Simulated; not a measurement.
The calculation used an electronic-structure code, DFT PBE, scalar-relativistic, plane waves, PAW. All cells share a 420 eV cutoff and Γ-centred k meshes spaced about 0.3 Å⁻¹ or finer (0.25 for metals, 2π included). No spin polarisation.

All energies are static (0 K, no zero-point motion).

Two relaxed structures of Sn₃O₂:

A.

```yaml
crystal:
  lattice:
    - [3.74907, 0.00000, 0.00000]
    - [0.00000, 3.74907, 0.00000]
    - [0.00000, 0.00000, 7.93952]
  atoms:
    - { symbol: Sn, position: [0.50000, 0.00000, 0.84793] }
    - { symbol: Sn, position: [0.00000, 0.50000, 0.15207] }
    - { symbol: Sn, position: [0.00000, 0.00000, 0.50000] }
    - { symbol: O, position: [0.00000, 0.00000, 0.00000] }
    - { symbol: O, position: [0.50000, 0.50000, 0.00000] }
```

B.

```yaml
crystal:
  lattice:
    - [3.78627, 0.00000, 0.00000]
    - [0.00000, 3.78627, 0.00000]
    - [0.00000, 0.00000, 14.80722]
  atoms:
    - { symbol: Sn, position: [0.00000, 0.50000, 0.25362] }
    - { symbol: Sn, position: [0.50000, 0.00000, 0.09252] }
    - { symbol: Sn, position: [0.50000, 0.00000, 0.74638] }
    - { symbol: Sn, position: [0.00000, 0.50000, 0.90748] }
    - { symbol: Sn, position: [0.50000, 0.00000, 0.43455] }
    - { symbol: Sn, position: [0.00000, 0.50000, 0.56545] }
    - { symbol: O, position: [0.50000, 0.50000, 0.17198] }
    - { symbol: O, position: [0.00000, 0.00000, 0.17198] }
    - { symbol: O, position: [0.50000, 0.50000, 0.82802] }
    - { symbol: O, position: [0.00000, 0.00000, 0.82802] }
```

Question: Which is lower in energy, and by how much?

Answer: B is lower, by 124 meV/atom. A has space group P-4m2 (No. 115), 22.3 Å³/atom and no gap on its mesh; B has space group P4/nmm (No. 129), 21.2 Å³/atom and no gap. Counting O atoms around Sn (those within 1.25 times the shortest such distance or 1.15 times the sum of covalent radii; a plus sign parts nearer from farther groups; the shortest distance is added where it is long for a bond; a slash parts the counts of unlike sites), A has Sn 4/2+8 from 4.0 Å and B has Sn 4/4 from 4.3 Å. In A, Sn on a site of symmetry 2mm has 4 O at 2.23 Å and 2 Sn at 3.34 Å; Sn on a site of symmetry -4m2 has 4 Sn at 3.34 Å, 4 Sn at 3.75 Å and 2 O at 3.97 Å; O on its first site is surrounded by 4 Sn at 2.23 Å, 4 O at 2.65 Å, 4 O at 3.75 Å and 2 Sn at 3.97 Å; 1 more site not described. In B, Sn on its first site is surrounded by 4 O at 2.25 Å and 12 Sn at 3.59–3.79 Å; around Sn on its second site lie 4 O at 2.23 Å; around O lie 4 Sn at 2.23–2.25 Å and 4 O at 2.68 Å; 1 more site not described. Both come from trial cells of a structure search.

No dispersion correction is applied, so the spacing and binding between layers, chains or molecules are poorly described (P4/nmm), and this can change margins and order among such cells. B has imaginary phonons (to 66i cm⁻¹ on its k mesh, which matters in a metal), so it may be a saddle point. Other cells relaxed within their symmetry can be saddle points.

Wall time of the runs, where recorded: PBE cell relaxation (2 runs, 5 to 10 atoms), 59 s to 2.2 min each on one thread; PBE phonon run, 20 min on 3 threads. They ran on Arm Neoverse V2. Launch command of the longest: `dft run input.yaml --threads 3 --pin off --max-ram 7680MiB --backend cpu --events-out ev --progress --plain --runs-dir out`. Each time covers all that its run computed. The hosts were shared with other jobs. The program was a development build.
